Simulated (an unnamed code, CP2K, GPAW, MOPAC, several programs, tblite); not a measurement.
# Many methods on one cell: MgGeP₂ (ordering on wurtzite)

MgGeP₂, ordered on the wurtzite lattice (P3m1) with 4 atoms a cell, relaxed with r2SCAN in the unnamed code, was computed with several methods. The symmetry is P3m1 (No. 156, trigonal); a = 3.965 Å, c = 6.636 Å in the conventional setting, 22.58 Å³ an atom. Mg has 4 P at 2.43–2.63 Å; Ge has 4 P at 2.23–2.48 Å; P has 3 Ge at 2.48 Å and 1 Mg at 2.63 Å; P has 1 Ge at 2.23 Å and 3 Mg at 2.43 Å. (Calculated; spin-unpolarised; the phase may be known or hypothetical.)

```
CELL_PARAMETERS angstrom
3.96461 0.00000 0.00000
-1.98230 3.43345 0.00000
0.00000 0.00000 6.63618
ATOMIC_POSITIONS crystal
Mg 0.33333 0.66667 0.98336
Ge 0.66667 0.33333 0.52536
P 0.33333 0.66667 0.37999
P 0.66667 0.33333 0.86129
```

Gaps and times are for a single point on this cell; volume and bulk modulus come from each method's own relaxation or energy curve at fixed shape, which is too stiff where a cell has free coordinates or axes. Times are rough, from shared hosts (Arm Neoverse V1), and each method has its own mesh and cell size. A double dagger marks a value from a curve with shape and coordinates held. PM7 (MOPAC): levels, charges or heat of formation failed a check of plausibility, so no values are given. PM6 (MOPAC), PM7 (MOPAC), GFN1-xTB (tblite), GFN2-xTB (tblite) treat a cluster of cells at its zone centre, which samples few k points: where these miss a band edge, the gap comes out too large for that reason alone. Gaps from k meshes are read at a limited set of points (mesh, symmetry points, PBE's band edges), so each method's own least gap may be somewhat smaller. xTB and the PM methods were fitted mostly to molecules, and can miss a solid's gap by electronvolts. Minimal bases can be far off for gaps. d marks a direct gap, i an indirect one (no mark: not told apart), a dash a value that wasn't computed or didn't pass its checks.

```tsv
method	kind	gap (eV)	own volume (Å³/atom)	bulk modulus (GPa)	atoms computed	processor time
light PBE (260 eV and a coarse mesh)	light plane-wave	overlap 0.12	–	–	4	2.5 s
GFN1-xTB (tblite)	tight binding	0	22.77‡	67‡	72	–
GFN2-xTB (tblite)	tight binding	0.04	–	–	72	–
PM6 (MOPAC)	semi-empirical	3.75	–	–	72	–
PBE/SZV (CP2K)	small basis	overlap 0.05	23.86‡	56‡	4	–
PBE	semilocal	overlap 0.12	23.14	60‡	4	18 s
PBE/DZVP (CP2K)	small basis	overlap 0.14	–	–	4	–
PM7 (MOPAC)	semi-empirical	–	–	–	72	–
PBE/single zeta (GPAW)	small basis	overlap 0.14	–	–	4	–
r2SCAN	semilocal	overlap 0.12	22.58	66‡	4	46 s
```

Volumes against r2SCAN's: PBE +2.4 %.

With PBE and r2SCAN the bands overlap or touch, or nearly. Semilocal functionals can close a real gap, so this doesn't show a metal; small gaps of other methods may in turn close between the points read or with spin-orbit coupling, and the solid may be a semimetal.

Spin-orbit coupling is left out.
